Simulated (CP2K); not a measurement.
Runs of CP2K 2026.2 on AgAu. Symmetry: P4/mmm, No. 123, tetragonal system. The conventional cell has a = 2.918 Å, b = 2.918 Å, c = 4.190 Å, α = 90.00°, β = 90.00°, γ = 90.00°. Ag (site symmetry 4/mmm) has 4 Ag at 2.92 Å and 8 Au at 2.94 Å as nearest neighbours. Au (site symmetry 4/mmm) is surrounded by 4 Au at 2.92 Å and 8 Ag at 2.94 Å. The cell was built by a generator and needn't be a form met in nature.

| task | potentials or basis | gap on the mesh (eV) | pressure (GPa) | V0 of scaled cells (Å³/atom) | B0 (GPa) |
| --- | --- | --- | --- | --- | --- |
| single point | POTENTIAL_UZH Ag GTH-PBE-q11, Au GTH-PBE-q11; TZVP-MOLOPT-PBE-GTH basis | none | (b) | - | - |
| equation of state | POTENTIAL_UZH Ag GTH-PBE-q11, Au GTH-PBE-q11; TZVP-MOLOPT-PBE-GTH basis | - | - | 18.08 | (a) |
| equation of state | POTENTIAL_UZH Ag GTH-PBE-q11, Au GTH-PBE-q19; TZVP-MOLOPT-PBE-GTH basis | - | - | 17.75 | 119 |
| single point | POTENTIAL_UZH Ag GTH-PBE-q11, Au GTH-PBE-q19; TZVP-MOLOPT-PBE-GTH basis | none | -0.5 | - | - |

Alike in all rows: level PBE; no spin polarisation; cell as given; k mesh 9 × 9 × 6; smearing fermi-dirac 0.05 eV.

Fill in the values left out.

(a) 114; (b) 1.6.

Caveats: the basis of atomic orbitals isn't converged, which shifts pressures, moduli and gaps; with these potentials and basis sets, volumes of gold and of layered tellurides can stand 1.5 % and more from those of plane-wave programs (some runs); the cell was scaled at fixed shape and fractional positions, which overstates the stiffness of a crystal with free parameters, most of all of layers and chains (some runs).

A k mesh can miss the band edges, and the runs leave out spin-orbit coupling on Ag, Au.

A gap of «none» marks a metal or a gap under the smearing width.

The runs don't all hold the same shells in valence.

Wall time of the runs with 2 atoms in the input: PBE single point (2 runs), 99 s to 1.7 min each; PBE equation of state (2 runs), 12 min each. They ran on one thread of Arm Neoverse V2. Each time covers all that its run computed. The hosts were shared with other jobs.
